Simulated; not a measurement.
Method: DFT PBE, scalar-relativistic, plane waves, PAW. All cells share a 420 eV cutoff and Γ-centred k meshes spaced about 0.3 Å⁻¹ or finer (0.25 for metals, 2π included). No spin polarisation. Cell and atoms relax within the symmetry of the start, first on a coarse mesh.

One candidate of a structure search for LiGaBr₄ was a random cell (Pm), with a guessed size:

Space group Pm (No. 6). a = 4.882 Å, b = 7.635 Å, c = 4.893 Å, α = 90.00°, β = 102.99°, γ = 90.00°
```json
{"atom": "Li", "site": "1a", "symmetry": "m", "x": "0.0698", "y": "0.0000", "z": "0.6126"}
{"atom": "Ga", "site": "1b", "symmetry": "m", "x": "0.2665", "y": "0.5000", "z": "0.5190"}
{"atom": "Br", "site": "2c", "symmetry": "1", "x": "0.5311", "y": "0.7376", "z": "0.5314"}
{"atom": "Br", "site": "2c", "symmetry": "1", "x": "0.9468", "y": "0.2744", "z": "0.7998"}
```

Problem. Where does the relaxation end?

Solution. It goes from Pm at 29.6 Å³/atom to P2/m at 43.2 Å³/atom. Conventional cell: a = 5.904 Å, b = 7.297 Å, c = 6.062 Å, β = 96.7°. Li is surrounded by 4 Br at 2.59 Å; Ga is surrounded by 4 Br at 2.44 Å; around Br lie 1 Ga at 2.44 Å and 1 Li at 2.59 Å.

```cif
data_structure
_symmetry_space_group_name_H-M 'P 1'
_symmetry_Int_Tables_number 1
_cell_length_a 5.9038
_cell_length_b 7.2966
_cell_length_c 6.0619
_cell_angle_alpha 90.000
_cell_angle_beta 96.732
_cell_angle_gamma 90.000
_cell_volume 259.33
loop_
_atom_site_label
_atom_site_type_symbol
_atom_site_fract_x
_atom_site_fract_y
_atom_site_fract_z
_atom_site_occupancy
Li1 Li 0.50000 0.00000 0.00000 1
Ga1 Ga 0.50000 0.50000 0.00000 1
Br1 Br 0.28329 0.73632 0.78198 1
Br2 Br 0.28329 0.26369 0.78198 1
Br3 Br 0.71671 0.26369 0.21802 1
Br4 Br 0.71671 0.73632 0.21802 1
```

Problem. Compare it with the best structure found for LiGaBr₄ at this level.

Solution. It lies 212 meV/atom above the lowest cell, which is no proven ground state. Space group P1 (No. 1), triclinic, a = 5.966 Å, b = 6.919 Å, c = 11.858 Å, α = 82.4°, β = 90.0°, γ = 87.5°. Around Li on its first site lie 4 Br at 2.57–2.58 Å; Li on its second site is surrounded by 4 Br at 2.57 Å; Ga on its first site has 4 Br at 2.37 Å; around Br on its first site lie 1 Ga at 2.37 Å and 1 Li at 2.57 Å; 8 more sites not described. Counting Br atoms around Ga and Li (those within 1.25 times the shortest such distance or 1.15 times the sum of covalent radii), the guess's end and the lowest cell both have Li 4, Ga 4. The lowest cell has 40.4 Å³/atom and a gap of 3.51 eV on its mesh, against a gap of 1.98 eV for the guess's end.

Weakly bound directions are ill-defined at this level, which has no dispersion term (P2/m, P1), and this can change margins and order among such cells. Kohn–Sham gaps at this level usually fall short of measured ones. The guess's end is held by its symmetry and can be a saddle point. Some structure types and database cells were kept out of the candidates from the start, so a known form may be missing.

Timing: 3 of the runs behind this (PBE cell relaxation; inputs of 6 to 12 atoms) took 57 s to 6.9 min of wall time each, on one thread of Arm Neoverse V1. Launch command: `dft run input.yaml --threads 1 --pin off --max-ram 2560MiB --backend cpu --events-out ev --progress --plain --runs-dir out`. The hosts were shared, and the program was a development build.
